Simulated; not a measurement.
The calculation used an electronic-structure code, DFT PBE, scalar-relativistic, plane waves, PAW. Settings: cutoff 420 eV, Γ-centred meshes spaced at most about 0.3 Å⁻¹, and about 0.25 Å⁻¹ or finer for metals (2π included), Gaussian smearing. Collinear spin in cells that started with moments and kept them past the coarse steps, no spin elsewhere.

Temperature and zero-point effects are left out.

Two relaxed structures of CsGd3S:

A. (site moments Gd 6.9 (×3) μB)

```xyz
5
Lattice="5.6223 0.0000 0.0000 0.0000 5.6223 0.0000 0.0000 0.0000 5.6223" Properties=species:S:1:pos:R:3 pbc="T T T"
Cs    2.8111    2.8111    2.8111
Gd    0.0000    2.8111    2.8111
Gd    2.8111    0.0000    2.8111
Gd    2.8111    2.8111    0.0000
S     0.0000    0.0000    0.0000
```

B. (site moments Cs 0.2; Gd 7.1 (×3) μB)

```xyz
5
Lattice="5.6170 0.0000 0.0000 0.0000 5.6170 0.0000 0.0000 0.0000 5.6170" Properties=species:S:1:pos:R:3 pbc="T T T"
Cs    0.0000    0.0000    0.0000
Gd    0.0000    2.8085    2.8085
Gd    2.8085    2.8085    0.0000
Gd    2.8085    0.0000    2.8085
S     2.8085    2.8085    2.8085
```

**Question.** Which arrangement of the elements on these sites is preferred, and by what margin?

**Answer.** B is lower, by 1.49 eV/atom. The two share one framework of sites and differ in which element sits where. A has the antiperovskite type, space group Pm-3m (No. 221), 35.5 Å³/atom and no gap on its mesh; B has the antiperovskite type, space group Pm-3m (No. 221), 35.4 Å³/atom and no gap. Counting Cs or Gd atoms around S (for each partner element, those within 1.25 times its shortest distance or 1.15 times the sum of covalent radii, where it is the nearest in units of that sum or under 1.3; the shortest distance is added where it is long for a bond), A has S 12 from 4.0 Å and B has S 6. Both come from invented guesses. A third cell relaxed alike, in R3m, lies 15 meV/atom below the lower of the two.

The 4f shell of Gd is treated without a Hubbard U, which places its levels poorly. The magnetic state reached may not be the lowest. Cells relaxed within their symmetry can be saddle points.

Time and hardware: 3 of the runs behind this (PBE cell relaxation; inputs of 5 atoms) took 67 s to 5.2 min of wall time each, on one thread of Intel Xeon 6975P-C (Granite Rapids). Launch command: `dft run input.yaml --threads 1 --pin off --max-ram 2560MiB --backend cpu --events-out ev --progress --plain --runs-dir out`. The hosts were shared, and the program was a development build.
